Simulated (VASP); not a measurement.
# Settings for HfS₂: charged layer

HfS₂, sheet, 3 atoms in the cell. R2SCAN; PAW potentials S, Hf_pv (PBE set). VASP 6.6.1.

Wanted: energies over the neutral cell within 0.003 eV.

Crystal: single layer, 1T (octahedral); In-plane mesh in multiples of three: yes; Starting cell: layer relaxed first with the same functional; Charge step (e per cell): 0.1.

POSCAR of the starting run:
```
HfS2
1.0
    3.6401392314      0.0000000000      0.0000000000
   -1.8200696157      3.1524530477      0.0000000000
    0.0000000000      0.0000000000     16.8573863998
S Hf
2 1
Direct
    0.0000000000      1.0000000000      0.4152482380
    0.3333333334      0.6666666666      0.5847517620
    0.6666666667      0.3333333333      0.4999999888
```

The series start from vacuum (Å): 14; truncation: LCOARSEN F, default padding; k spacing (1/Å): 0.2; Smearing SIGMA (eV): 0.05; Cutoff ENCUT (eV): 340; PREC: Accurate; ALGO: Normal. Each series keeps the choices made before it, and each single choice may use up half of a tolerance. Times cover all steps of a run.

## Vacuum (Å)

| Vacuum (Å) | Energies over the neutral cell, largest deviation (eV) | Time (s) |
|---|---|---|
| 8 | 0.0002 | 176 |
| 11 | 0.0000 | 229 |
| 14 | 0.0000 | 595 |
| 18 (reference) | 0.0000 | 791 |

## Truncation

| Truncation | Energies over the neutral cell, largest deviation (eV) | Time (s) |
|---|---|---|
| LCOARSEN F, default padding | 0.0000 | 176 |
| LCOARSEN T | 0.0000 | 213 |
| IPAD 1, FACTOR 0.5 | 0.0607 | 186 |

## k spacing (1/Å)

| k spacing (1/Å) | Energies over the neutral cell, largest deviation (eV) | Time (s) |
|---|---|---|
| 0.5 | 0.0149 | 137 |
| 0.3 | 0.0039 | 202 |
| 0.2 | 0.0007 | 176 |
| 0.1 (reference) | 0.0000 | 404 |

## Smearing SIGMA (eV)

| Smearing SIGMA (eV) | Energies over the neutral cell, largest deviation (eV) | Time (s) |
|---|---|---|
| 0.2 | 0.0008 | 194 |
| 0.1 | 0.0007 | 175 |
| 0.05 | 0.0003 | 176 |
| 0.02 (reference) | 0.0000 | 191 |

These runs use the 12 × 12 × 1 mesh, and narrower widths need denser meshes.

## Cutoff ENCUT (eV)

| Cutoff ENCUT (eV) | Energies over the neutral cell, largest deviation (eV) | Time (s) |
|---|---|---|
| 260 | 0.0001 | 140 |
| 300 | 0.0000 | 150 |
| 340 | 0.0000 | 194 |
| 470 (reference) | 0.0000 | 287 |

## PREC

| PREC | Energies over the neutral cell, largest deviation (eV) | Time (s) |
|---|---|---|
| Accurate | 0.0000 | 140 |
| Normal | 0.0000 | 84 |

## ALGO

| ALGO | Energies over the neutral cell, largest deviation (eV) | Time (s) |
|---|---|---|
| Normal | 0.0000 | 84 |
| Fast | 0.0001 | 114 |

## Question

The rows run from the loosest to the tightest (no order: truncation, PREC, ALGO). For each series: choose the loosest value from which every tighter one stays within half of the tolerance; where there is no order, keep the first row unless others stay within half of the tolerance and take at least 30 % less time, and then take the fastest.

## Answer

- vacuum (Å): 8
- truncation: LCOARSEN F, default padding
- k spacing (1/Å): 0.2
- Smearing SIGMA (eV): 0.2
- Cutoff ENCUT (eV): 260
- PREC: Normal
- ALGO: Normal

## All choices together

| Input | Energies over the neutral cell, largest deviation (eV) | Time (s) |
|---|---|---|
| uniform background, no truncation (naive) | 0.1982 | 525 |
| chosen settings | 0.0015 | 84 |
| reference settings throughout | 0.0000 | 2602 |

The tolerance is met.

Values of the reference run: Energies over the neutral cell: 0.5954, 0.3176, 0 eV over the neutral cell.

## The input

INCAR.step1:
```
PREC = Normal
ENCUT = 260
EDIFF = 1E-6
ISMEAR = 0
SIGMA = 0.2
LREAL = F
LASPH = T
ALGO = Normal
NELM = 150
LWAVE = F
LCHARG = F
METAGGA = R2SCAN
LMIXTAU = T
KPAR = 4
KERNEL_TRUNCATION/LTRUNCATE = T
KERNEL_TRUNCATION/IDIMENSIONALITY = 2
KERNEL_TRUNCATION/ISURFACE = 3
KERNEL_TRUNCATION/LCOARSEN = F
```

INCAR.step2, as INCAR.step1 but for:
```
+ NELECT = 21.9
```

INCAR.step3 changes the same tag again: NELECT = 21.95.

KPOINTS:
```
Automatic mesh
0
Gamma
  12 12 1
  0 0 0
```

POSCAR:
```
HfS2
1.0
    3.6401392314      0.0000000000      0.0000000000
   -1.8200696157      3.1524530477      0.0000000000
    0.0000000000      0.0000000000     10.8573863998
S Hf
2 1
Direct
    0.0000000000      1.0000000000      0.3684127886
    0.3333333334      0.6666666666      0.6315872114
    0.6666666667      0.3333333333      0.4999999826
```

Commands (each step's output is kept before the next begins):
```
cat potpaw_PBE.64/S/POTCAR potpaw_PBE.64/Hf_pv/POTCAR > POTCAR
cp INCAR.step1 INCAR
mpirun -np 4 vasp_std > vasp.out
rm WAVECAR CHG
cp INCAR.step2 INCAR
mpirun -np 4 vasp_std > vasp.out
rm WAVECAR CHG
cp INCAR.step3 INCAR
mpirun -np 4 vasp_std > vasp.out
```

Limits: An infinite charged layer has no vacuum level far away: the truncated interaction sets the zero in the layer itself, so the energy per hole falls with the charge and equals the ionisation potential only at small charge.

The chosen input took VASP 6.6.1 84 s on 4 cores (Intel Xeon Platinum 8259CL @ 2.50GHz (Skylake/Cascade Lake)), a shared host.

## An input that fails: LDIPOL on a charged cell that isn't cubic

VASP's message: LDIPOL = .TRUE. must be selected only for cubic supercells, since the quadrupole corrections are currently only implemented for this specific geometry. Please change your box, or set ….

Changes against the starting input:
```
(all steps)
- KERNEL_TRUNCATION/LTRUNCATE = True
- KERNEL_TRUNCATION/IDIMENSIONALITY = 2
- KERNEL_TRUNCATION/ISURFACE = 3
- KERNEL_TRUNCATION/LCOARSEN = False
+ LDIPOL = True
+ IDIPOL = 3
+ DIPOL = 0.5 0.5 0.5
+ AMIN = 0.01
```
